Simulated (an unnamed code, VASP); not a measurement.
PbS2: VASP beside the unnamed code

```
Pb S
1.0
     1.85621    1.07168    5.73167
    -1.85621    1.07168    5.73167
     0.00000   -2.14337    5.73167
Pb S
1 2
Direct
  0.00000 0.00000 0.00000
  0.24311 0.24311 0.24311
  0.75689 0.75689 0.75689
```

Change from the starting cell: hydrostatic strain -2.8%.

Alike in both runs: task single point; functional r2SCAN; k mesh 8 × 8 × 8; occupations fermi-dirac, width 0.02 eV; no spin polarisation.

```csv
,VASP,unnamed code
version,VASP 6.6.1,unnamed code
potentials or method,"VASP PAW PBE potentials, release 64 (Pb_d, S)","plane waves, PAW"
plane-wave cutoff (eV),520,500
valence electrons in the cell,26,26
```

VASP gave:

| Item | Value |
| --- | --- |
| pressure (GPa) | 5.1 |
| largest component of the traceless stress (GPa) | 1.85 |
| rms of the force components (eV/Å) | 0.014 |

Task: Which values does the unnamed code return?

Result: Pressure (GPa): 5.1; largest component of the traceless stress (GPa): 1.85; rms of the force components (eV/Å): 0.018.

Atom by atom the forces differ by 0.004 eV/Å (rms over components). With one functional, cell and mesh, what is left measures potentials, basis and numerics.

Caveats: the PAW data sets were made with another functional, which shifts forces and pressure a little (VASP). Spin-orbit coupling is left out, which matters for the levels of Pb.
